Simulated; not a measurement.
**Cold compression of GaP (zincblende type)**

```yaml
crystal:
  lattice:
    - [0.00000, 2.75300, 2.75300]
    - [2.75300, 0.00000, 2.75300]
    - [2.75300, 2.75300, 0.00000]
  atoms:
    - { symbol: Ga, position: [0.00000, 0.00000, 0.00000] }
    - { symbol: P, position: [0.25000, 0.25000, 0.25000] }
```

The cell comes from a relaxation on PAW files under the same functional, begun from a prototype that needn't be the stable phase.

Its volume is scaled at fixed shape and fractional positions.

All numbers are PBE results (scalar-relativistic) from the program, with a Γ-centred 12×12×12 k mesh, Fermi–Dirac smearing of 0.1 eV, no spin polarisation. Methods: LAPW: all electrons, basis error target 1 meV/atom; PAW: frozen-core files, cutoff 420 eV; crystal datasets: all electrons, by PAW datasets that the program makes for each cell; norm-conserving: pseudopotentials, cutoff 1088 eV; PAW (cutoff 250 eV): frozen-core files, cutoff 250 eV.

Energies are extrapolated to zero smearing and count from the unscaled cell; pressure is positive in compression; gaps take the mesh and a band path. No temperature or zero-point motion is included.

```csv
V/V0,V (Å³/atom),P LAPW (GPa),ΔE LAPW (eV/atom),P PAW − LAPW (GPa),ΔE PAW − LAPW (meV/atom),gap (eV)
1.00,20.87,-0.01,0.000,0.02,0.0,1.58
0.94,19.61,5.44,0.020,0.03,0.2,1.54
0.88,18.36,13.03,0.091,0.04,0.5,–
0.80,16.69,28.0,0.298,0.07,1.1,1.16
0.72,15.02,51.6,0.703,0.13,2.3,–
0.64,13.35,?,?,?,?,?
0.55,11.48,163.5,2.863,0.43,8.2,0.00
```

Problem. Fit the Vinet equation to the LAPW pressures shown (residuals weighted by 1/(|P| + 0.03·Pmax)), and predict the pressure of the withheld row.

Solution. The fit gives V0 = 20.86 Å³/atom, B0 = 76.2 GPa and B0′ = 4.60. At 13.35 Å³/atom, x = (V/V0)^(1/3) = 0.8618, and P = 3·B0·(1 − x)/x²·exp[1.5·(B0′ − 1)·(1 − x)] = 89.8 GPa. The run itself gave 89.6 GPa (+0.2 % off) and ΔE = 1.422 eV/atom.

Problem. At the smallest volume, how far do crystal datasets and norm-conserving and PAW (cutoff 250 eV) lie from LAPW in pressure?

Solution. crystal datasets: -0.01 GPa; norm-conserving: +0.18 GPa; PAW (cutoff 250 eV): +6.23 GPa, on a LAPW pressure of 163.5 GPa.

Problem. How do the Löwdin populations by LAPW change from the unscaled cell to the last row?

Solution. Ga 4s 1.06 → 0.85, Ga 4p 1.87 → 2.25, Ga 3d 9.99 → 9.95, P 3s 1.39 → 1.13, P 3p 3.69 → 3.85 electrons an atom. These are projections on the shells that the free atoms fill; 0.05 e a cell lies outside them at the start and 0.07 e at the end.

Time and hardware: 17 timed runs behind this (inputs of 2 atoms) took 1.4 to 32 s of wall time each (median 8.7 s), on one thread of Arm Neoverse V2. Launch command: `dft run input.yaml --threads 1 --pin off --max-ram 2048MiB --backend cpu --events-out ev --progress --plain --runs-dir out`. The hosts were shared with other jobs. The program was a development build.
